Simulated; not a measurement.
H started midway between two neighbours in corundum Al2O3, 121 atoms, charge −1

All numbers come from an electronic-structure code (PAW, plane waves, no spin–orbit coupling) at the single k point (¼, ¼, ¼) without its symmetry partners. The atoms were relaxed with PBEsol in a fixed cell; other functionals are single points on those atoms unless said otherwise. The valence top and gap of the host come from its small cell on a dense mesh, with the band extrema sought between the mesh points, lined up by the mean potential, PBEsol gap 6.03 eV, HSE06 gap 7.99 eV. The charge correction uses an assumed dielectric constant of 10.

Cell: a = 9.548 Å, b = 9.548 Å, c = 13.014 Å, α = 90.00°, β = 90.00°, γ = 120.00°.

Nearest atoms after relaxation, from the placed atom (for vacancies from the middle of the vacant sites): Al at 1.67 Å, Al at 1.67 Å, O at 2.14 Å, O at 2.14 Å, O at 2.14 Å, O at 2.14 Å, O at 2.14 Å, O at 2.14 Å.

Chemical potentials μ are those of reference phases of the elements at zero temperature by the same functional (the usual solids, diamond for C, grey Sn, and the molecules H2, N2, O2, F2, Cl2, Br2 and S8).

| functional | E(defect) − E(host) − Σ nμ + q·E_VBM (eV) | monopole (eV) | alignment (eV) | formation energy at E_F = VBM (eV) | moment (μB) | wall time, shared host |
| --- | --- | --- | --- | --- | --- | --- |
| PBEsol | 7.06 | 0.19 | 0.01 | 7.26 | 0 (no spin) | 67 s on NVIDIA H100 (relaxation) |

Estimate the formation energy and moment that HSE06 gives on these atoms.

8.67 eV at E_F = VBM (8.47 eV before the monopole term 0.19 eV and the alignment 0.01 eV), moment 0 (no spin).

HSE06 one-electron levels near the gap (the ten most localised at most), from the host's valence top, not corrected for the charge's images:

```csv
level (eV),spin,filling,atoms sharing it,element of the atom with most weight
3.11,both,2.00,3.8,H
```

All elements are taken at their own reference at once; growth conditions shift these energies, within the limits that competing phases set.

One k point and a cell of this size can leave errors of several tenths of an eV in such numbers.
